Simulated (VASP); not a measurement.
The system is GaAs.

```
CELL_PARAMETERS angstrom
5.45633 0.00000 0.00000
0.00000 2.45426 2.07716
0.00000 -2.45426 2.07716
ATOMIC_POSITIONS crystal
Ga 0.00000 0.13801 0.13801
As 0.00000 0.69430 0.69430
```

The cell was built by a generator and needn't be a form met in nature.

| Property | Result |
| --- | --- |
| Program | VASP 6.6.1 |
| Task | relaxation of cell and atoms |
| Functional | PBE |
| Dispersion | D2 |
| Potentials or basis | VASP PAW PBE potentials, release 64 (Ga_d, As) |
| Cutoff | 600 eV |
| k mesh | 5 × 8 × 8 |
| Occupations | fermi-dirac, width 0.05 eV |
| Spin | no spin polarisation |

At the start: pressure 38.2 GPa; volume 27.82 Å³/atom.

**Question.** How do energy, volume and symmetry change on relaxing?

**Answer.** Over 38 steps the energy falls by 1946.6 meV/atom and the volume is 30.09 Å³/atom (+8.2 %); space group Amm2 (No. 38, to 0.05 Å).

The path:
```csv
step,energy change (eV),largest force (eV/Å),pressure (GPa),volume (Å³)
1,0.0000,12.5966,38.22,55.63
2,-0.4446,8.2091,2.82,116.69
3,-0.7448,7.6076,2.68,112.96
4,-0.9517,7.1932,2.55,110.14
5,-1.6929,6.0395,2.23,96.41
6,-1.0198,0.1577,-11.00,116.83
7,-2.4908,0.0868,-5.95,105.46
8,-2.5393,0.1992,-5.33,104.06
9,-2.5528,0.6048,-4.61,102.58
10,-3.4127,0.1927,-4.38,86.84
11,19.0374,43.5167,188.90,44.73
12,-3.4903,0.2165,-4.06,85.23
13,-2.6655,4.4734,17.45,64.10
14,-3.6824,0.1567,-2.76,80.68
15,-3.7520,1.1058,1.15,73.82
16,-3.7703,0.6883,-0.36,76.24
17,-3.7705,0.7671,-0.07,75.74
18,-3.8126,0.2717,0.35,74.33
19,-3.8224,0.1624,0.80,73.29
20,-3.8322,0.0042,-0.67,74.17
21,-3.8361,0.0424,-0.21,73.87
22,-3.8387,0.0231,-0.26,73.44
23,-3.8459,0.0331,-0.41,72.15
24,-3.8578,0.1418,-0.82,69.51
25,-3.8603,0.3458,-1.92,64.08
26,-3.8634,0.2278,-1.28,67.29
27,-3.8644,0.2272,-1.26,67.08
28,-3.8673,0.2238,-1.17,66.44
29,-3.8723,0.2170,-0.98,65.16
30,-3.8792,0.2007,-0.56,62.62
31,-3.8731,0.1262,0.57,57.61
32,-3.8805,0.1886,-0.25,61.21
33,-3.8830,0.1855,-0.20,61.05
34,-3.8884,0.1754,0.06,60.59
35,-3.8906,0.1567,0.65,59.65
36,-3.8912,0.1625,0.42,59.96
37,-3.8930,0.0360,0.06,60.13
38,-3.8931,0.0018,-0.02,60.17
```

Final structure:
```cif
data_structure
_symmetry_space_group_name_H-M 'P 1'
_symmetry_Int_Tables_number 1
_cell_length_a 4.2433
_cell_length_b 4.0251
_cell_length_c 4.0251
_cell_angle_alpha 61.078
_cell_angle_beta 90.000
_cell_angle_gamma 90.000
_cell_volume 60.17
loop_
_atom_site_label
_atom_site_type_symbol
_atom_site_fract_x
_atom_site_fract_y
_atom_site_fract_z
_atom_site_occupancy
Ga1 Ga 0.00000 0.24818 0.24818 1
As1 As 0.00000 0.58413 0.58413 1
```

Caveat: atom-pairwise D2, TS and ULG terms overbind metals.

Run time: the PBE+D2 cell relaxation behind this (2 atoms in its input) took 9.1 min on one MPI rank of Intel Xeon 6975P-C (Granite Rapids). The command was `mpirun -np 1 vasp_std > vasp.out`. The host was shared with other jobs.
